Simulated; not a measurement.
# EuN (rocksalt): zero-pressure volume and bulk modulus with r²SCAN + D4

The task here is to estimate one member of a computed series from the others.

Program: an electronic-structure code. Level of theory: DFT r²SCAN + D4 with U = 4 eV on Eu 4f, scalar-relativistic, plane waves, PAW. These are calculated values, not measurements.

2 further runs of the same task are left out: 1 that didn't finish, 1 set aside as unsound or not needed.

## The structure to begin with

The structure is cubic, space group Fm-3m (No. 225). The conventional cell has a = 5.014 Å, b = 5.014 Å, c = 5.014 Å, α = 90.00°, β = 90.00°, γ = 90.00°. Eu (site symmetry m-3m) has 6 N at 2.51 Å as nearest neighbours. Around N (site symmetry m-3m) lie 6 Eu at 2.51 Å.

Structure file:

```cif
data_structure
_symmetry_space_group_name_H-M 'Fm-3m'
_symmetry_Int_Tables_number 225
_cell_length_a 5.0140
_cell_length_b 5.0140
_cell_length_c 5.0140
_cell_angle_alpha 90.000
_cell_angle_beta 90.000
_cell_angle_gamma 90.000
_cell_volume 126.05
loop_
_atom_site_label
_atom_site_type_symbol
_atom_site_symmetry_multiplicity
_atom_site_Wyckoff_symbol
_atom_site_fract_x
_atom_site_fract_y
_atom_site_fract_z
_atom_site_occupancy
Eu1 Eu 4 b 0.50000 0.00000 0.00000 1
N1 N 4 a 0.00000 0.00000 0.00000 1
```

An earlier run on this cell at PBE+U (U_eff = 6 eV on Eu 4f) gave 1.49 GPa at 15.757 Å³/atom (8×8×8 mesh), a metal on this mesh, moments in the atoms' spheres Eu 5.96; N -0.18 μB.

The first run:

input.yaml

```yaml
crystal:
  lattice:
    - [0.0, 2.5069990537, 2.5069990537]
    - [2.5069990537, 0.0, 2.5069990537]
    - [2.5069990537, 2.5069990537, 0.0]
  atoms:
    - { symbol: Eu, position: [0.5, 0.5, 0.5], spin: 6.55 }
    - { symbol: "N", position: [0.0, 0.0, 0.0] }
basis:
  ecutwfc: 500
  ecutrho_ratio: 4
kpoints:
  mp_grid: { grid: [8, 8, 8] }
hamiltonian:
  xc: r2scan
  dispersion: d4
  hubbard: { sites: [{ species: Eu, l: f, u_eff: 4.0 }] }
scf:
  occupations: { method: gaussian, width: 0.05 }
  lower_state_search: "off"
output:
  forces: true
  stress: true
  eigenvalues: true
  populations: true
  hubbard: { sites: [{ species: Eu, l: f }] }
magnetization:
  spin_polarized: true
checkpoint:
  read: start.run
  write: ck
  compress: false
  write_wavefunctions: false
  write_every: 100000
```

start.run holds the state of a PBE+U run on this cell.

The run is started by

```
> dft run input.yaml --threads 4 --pin off --max-ram 6144MiB --backend cpu --events-out ev --progress --plain --runs-dir out
```

Among the steps run: At the given cell; Stepping to 15.678 Å³/atom; Volume × 0.98 of the new zero; Volume × 1.02 of the new zero; Volume × 0.96 of the new zero; Volume × 1.04 of the new zero.

One table of the session follows, with a row left open; its other results are not shown here.

It belongs to the step «Energy and pressure against volume». 

| volume (Å³/atom) | energy (meV/atom) | pressure (GPa) |
| --- | --- | --- |
| 15.051 | 12.92 | 6.77 |
| 15.364 | 3.12 | 3.23 |
| 15.678 | 0.00 | 0.01 |
| 15.991 | ? | ? |
| 16.305 | 11.17 | -5.44 |

Estimate the missing values for volume (Å³/atom) = 15.991.

Worked estimate for «energy (meV/atom)». A straight line through the neighbours (15.678, 0.00) and (16.305, 11.17) gives 0.00 + (11.17 − 0.00) × (15.991 − 15.678) / (16.305 − 15.678) = 5.58; a parabola fitted to 3 rows on both sides gives 2.68.

As computed: energy (meV/atom): 2.88; pressure (GPa): -2.89. In «energy (meV/atom)» the line misses by +2.70 and the parabola by -0.20.

To keep in mind: Warnings in the runs' records: filled band counts differ across k points, stability check not made, symmetry narrowed by occupation matrices.

Time and hardware: 7 of the runs behind this (inputs of 2 atoms) took 3.5 to 15 s of wall time each (median 13 s), on 4 threads of Arm Neoverse N1. For example: PBE+U single point, 3.5 s. The hosts were shared, so the times are rough. The program was a development build.
